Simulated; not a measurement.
**Calculated field gradients at the nuclei for Sn₂S₃ under strain**

The cell is a COD entry, relaxed with PBE at fixed cell and then changed (z compressed by 3 %, ions relaxed).

```
CELL_PARAMETERS angstrom
8.86400 0.00000 0.00000
0.00000 3.74700 0.00000
0.00000 0.00000 13.59940
ATOMIC_POSITIONS crystal
Sn 0.16907 0.25000 0.94839
Sn 0.83093 0.75000 0.05161
Sn 0.66907 0.25000 0.55161
Sn 0.33093 0.75000 0.44839
Sn 0.49358 0.75000 0.82937
Sn 0.50642 0.25000 0.17063
Sn 0.99358 0.75000 0.67063
Sn 0.00642 0.25000 0.32937
S 0.29163 0.25000 0.78243
S 0.70837 0.75000 0.21757
S 0.79163 0.25000 0.71757
S 0.20837 0.75000 0.28243
S 0.98439 0.75000 0.88985
S 0.01561 0.25000 0.11015
S 0.48439 0.75000 0.61015
S 0.51561 0.25000 0.38985
S 0.34252 0.75000 0.01047
S 0.65748 0.25000 0.98953
S 0.84252 0.75000 0.48953
S 0.15748 0.25000 0.51047
```

Atom numbers follow the list; atoms alike are taken as one site, whose name carries the number of the first.

All values are calculated (DFT, PBE, plane waves and PAW, scalar-relativistic, 420 eV cutoff, Γ-centred 4×9×3 k-points, Fermi–Dirac smearing 0.02 eV), not measured.

Conventions: |V_zz| ≥ |V_yy| ≥ |V_xx|, η = (V_xx − V_yy)/V_zz, C_Q = eQV_zz/h. Directions are in the Cartesian axes of the cell vectors above, for the atom listed; none is given where the gradient is under 0.02 or η is above 0.95.

| site | first atom | first shell | V_zz (10²¹ V/m²) | η | direction of V_zz (x, y, z) |
| --- | --- | --- | --- | --- | --- |
| Sn1 | 1 | 6 S at 2.50–2.61 Å | -3.72 | 0.56 | -0.50 0.00 0.86 |
| Sn5 | 5 | 6 S at 2.67–3.22 Å; also 2 S at 3.58 Å | -10.70 | 0.69 | 1.00 0.00 0.03 |
| S9 | 9 | 3 Sn at 2.50–2.67 Å | 5.39 | 0.07 | 0.72 0.00 -0.69 |
| S13 | 13 | 4 Sn at 2.59–2.98 Å | -3.67 | 0.53 | 0.64 0.00 0.77 |
| S17 | 17 | 5 Sn at 2.57–3.22 Å | -6.13 | 0.88 | -0.42 0.00 0.91 |

Without spin–orbit coupling (the program notes it for Sn) the gradients can shift by some per cent, and by up to a factor of two, as the program warns. With a gap of 0.4 eV on this mesh, the gradients can still move by some per cent as the k-mesh gets denser.

The relaxation (7 steps) took 2.8 min of wall time (11 min of CPU time) and 2.2 GiB at its peak, on 4 threads of Arm Neoverse V1 (aarch64; 8 cores open to the job, memory cap 8.0 GiB, no GPU), a shared host with a load of 0.7 a core.
